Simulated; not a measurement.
The elements of this relaxed trial crystal are hidden behind letters.

```
lattice vectors (Å)
   2.1992    1.2697   17.9465
  -2.1992    1.2697   17.9465
   0.0000   -2.5394   17.9465
fractional positions
X 0.9999 0.9999 0.9999
X 0.7999 0.7999 0.7999
Z 0.5999 0.5999 0.5999
Z 0.2001 0.2001 0.2001
Z 0.4000 0.4000 0.4000
Q 0.6500 0.6500 0.6500
Q 0.2500 0.2500 0.2500
Q 0.8501 0.8501 0.8501
Q 0.4500 0.4500 0.4500
Q 0.0500 0.0500 0.0500
```

The calculation used DFT PBE, scalar-relativistic, plane waves, PAW. Cutoff 420 eV, Γ-centred 12×12×12 mesh (10-atom cell), Gaussian smearing of 0.01 eV, no spin polarisation.

| Property | Result |
| --- | --- |
| Space group | R3m (No. 160) |
| Conventional cell | a = 4.398 Å, c = 53.839 Å |
| Volume per atom | 30.07 Å³ |
| Density | 4.82 g/cm³ |
| Energy over the elements | −0.167 eV/atom |
| Gap on the 12×12×12 mesh of the 10-atom cell | 0.10 eV |

Energies are uncorrected and count from the elements' standard states at the same level.

Question: X is a p-block element of period 3, Z is a p-block element of period 4 and Q is a p-block element of period 5. Which elements are they?

Answer: X = Al, Z = Ga, Q = Sb, so the formula is Al2Ga3Sb5. Density times volume gives a mean mass of 4.82 × 30.07/1.6605 = 87.3 u per atom, and this set has 87.2 u. Al on its first site is surrounded by 4 Sb at 2.69–2.70 Å; Ga on its first site is surrounded by 4 Sb at 2.69–2.70 Å; around Sb on its first site lie 3 Al at 2.69 Å and 1 Ga at 2.70 Å; 7 more sites not described. Other sets within the hints have nearly the same mass, so mass alone doesn't settle it; this one was computed.

These runs have no spin–orbit coupling, which can matter for Sb. Kohn–Sham gaps at this level usually fall short of measured ones. The missing spin–orbit coupling can work the other way here. A later test with randomly moved atoms came back to the same energy, though modes that don't fit the test's cell weren't probed.

Wall-clock times with 10 atoms in the input, where recorded: PBE single point, 10 s; PBE cell relaxation (2 runs), 70 s to 6.1 min each. They ran on 4 threads of Intel Xeon Platinum 8488C (Sapphire Rapids). Launch command: `dft run input.yaml --threads 4 --pin off --max-ram 8192MiB --backend cpu --events-out ev --progress --plain --runs-dir out`. This isn't a like-for-like benchmark. The hosts were shared, and the program was a development build.
